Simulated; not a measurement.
Elements on the sites of an ideal fcc lattice, at a guessed lattice constant:

```yaml
crystal:
  lattice:
    - [-4.01246, 4.01246, -4.01246]
    - [4.01246, 4.01246, 4.01246]
    - [4.01246, -4.01246, -4.01246]
  atoms:
    - { symbol: Ag, position: [0.25000, 0.00000, 0.75000] }
    - { symbol: Ag, position: [0.00000, 0.25000, 0.75000] }
    - { symbol: Ag, position: [0.75000, 0.50000, 0.75000] }
    - { symbol: Ag, position: [0.25000, 0.25000, 0.50000] }
    - { symbol: Ag, position: [0.50000, 0.75000, 0.75000] }
    - { symbol: Ag, position: [0.50000, 0.25000, 0.25000] }
    - { symbol: Ag, position: [0.25000, 0.50000, 0.25000] }
    - { symbol: Ag, position: [0.00000, 0.75000, 0.25000] }
    - { symbol: Ir, position: [0.50000, 0.00000, 0.50000] }
    - { symbol: Ir, position: [0.00000, 0.50000, 0.50000] }
    - { symbol: Ir, position: [0.75000, 0.00000, 0.25000] }
    - { symbol: Ir, position: [0.75000, 0.75000, 0.50000] }
    - { symbol: Ir, position: [0.00000, 0.00000, 0.00000] }
    - { symbol: Ir, position: [0.75000, 0.25000, 0.00000] }
    - { symbol: Ir, position: [0.50000, 0.50000, 0.00000] }
    - { symbol: Ir, position: [0.25000, 0.75000, 0.00000] }
```

Cell and atoms were relaxed without symmetry on coarser meshes and computed once more. Theory: DFT PBEsol, scalar-relativistic, plane waves, PAW.

Settings: cutoff 420 eV, Γ-centred mesh 6×6×6 on the computed 16-atom cell, Gaussian smearing of 0.10 eV; no spin polarisation.

The relaxation ran on 2×2×2 (shifted) k points with a smearing of 0.1 eV, from sites shaken by 0.02 Å.

Task: What does the relaxation give?

Result: A volume of 15.26 Å³/atom and no gap on the mesh. It lies 0.49 eV/atom above the elements' standard states (static lattices, no corrections for gases). The atoms leave their sites by 0.12 Å (root mean square) and 0.22 Å at most, and the cell stretches by up to 4.5 % at fixed volume.

```
CELL_PARAMETERS angstrom
-3.79205 4.12096 -3.91853
3.78971 4.10660 3.90651
3.79414 -4.10894 -3.90861
ATOMIC_POSITIONS crystal
Ag 0.24961 0.00020 0.75053
Ag 0.01072 0.25855 0.75180
Ag 0.74930 0.49551 0.75486
Ag 0.25312 0.24751 0.50667
Ag 0.48734 0.73686 0.73681
Ag 0.48716 0.25173 0.25158
Ag 0.23398 0.49089 0.24439
Ag 0.01061 0.76011 0.25322
Ir 0.52771 0.99219 0.50007
Ir 0.97945 0.49306 0.49313
Ir 0.73937 0.00879 0.23199
Ir 0.75822 0.75205 0.50729
Ir 0.97956 0.98744 0.98741
Ir 0.72452 0.23921 0.98646
Ir 0.52785 0.52887 0.03681
Ir 0.26764 0.76303 0.00568
```

The final mesh leaves forces up to 0.38 eV/Å and stresses up to 0.8 GPa: the relaxation ran on a coarser mesh, so the cell's shape, its bonds and its energy belong partly to that mesh.

Spin-orbit coupling is left out, which matters for the bands of heavy elements.

Cost: 2 runs of about 10 core-minutes in all (earlier runs that led there not counted), on Intel Xeon Platinum 8488C (Sapphire Rapids) (shared hosts).